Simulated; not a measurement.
## Two states of Eu$_{2}$CN$_{2}$Cl$_{2}$

```
Eu N Cl C
1.0
     7.17350    0.00000    0.00000
     0.05895    4.29264    0.00000
     0.00000    0.00000   18.78319
Eu N Cl C
2 2 2 1
Direct
  0.31145 0.94746 0.12958
  0.75196 0.44098 0.06120
  0.56094 0.94071 0.02876
  0.50499 0.44027 0.16545
  0.89848 0.94663 0.15563
  0.15925 0.43818 0.03598
  0.57264 0.43926 0.22174
```

Single point with r2SCAN. Cutoff 500 eV, PAW datasets, 3×4×1 Γ-centred k mesh, fermi-dirac filling (width 0.1 eV).

State A: Eu1 up, Eu2 down, N3 up (collinear spin). State B: Eu1 up, Eu2 up, N3 down (collinear spin).

Compare the two self-consistent states.

State B is lower by 17.1 meV an atom at zero smearing; in free energy at this smearing B lies -14.2 meV an atom from A.

```tsv
state	free energy (meV/atom)	largest moment in a small sphere (μB)	net moment (μB/cell)	gap on mesh (eV)	pressure (GPa)	largest force (eV/Å)
A	14.2	6.62	1.47	0.15	-1.0	2.20
B	0.0	6.62	12.00	0.16	-1.1	2.23
```

Origin: a slab in vacuum, so it need not be a known compound. Caveats: the exchange-correlation potential is rough where the density is thin; semilocal functionals often miss the gap of such magnets; the k mesh is coarse if the cell is a metal; atoms or cell far from equilibrium; the gap is not wide against the smearing; stress is the mean over slab and vacuum; f shells without a U or exact exchange are poorly placed.

Cost: of two timed runs behind this (inputs of 7 atoms), the shorter took 55 s of wall time and the longer 61 s, on 4 threads (processor not recorded). The program was a development build.
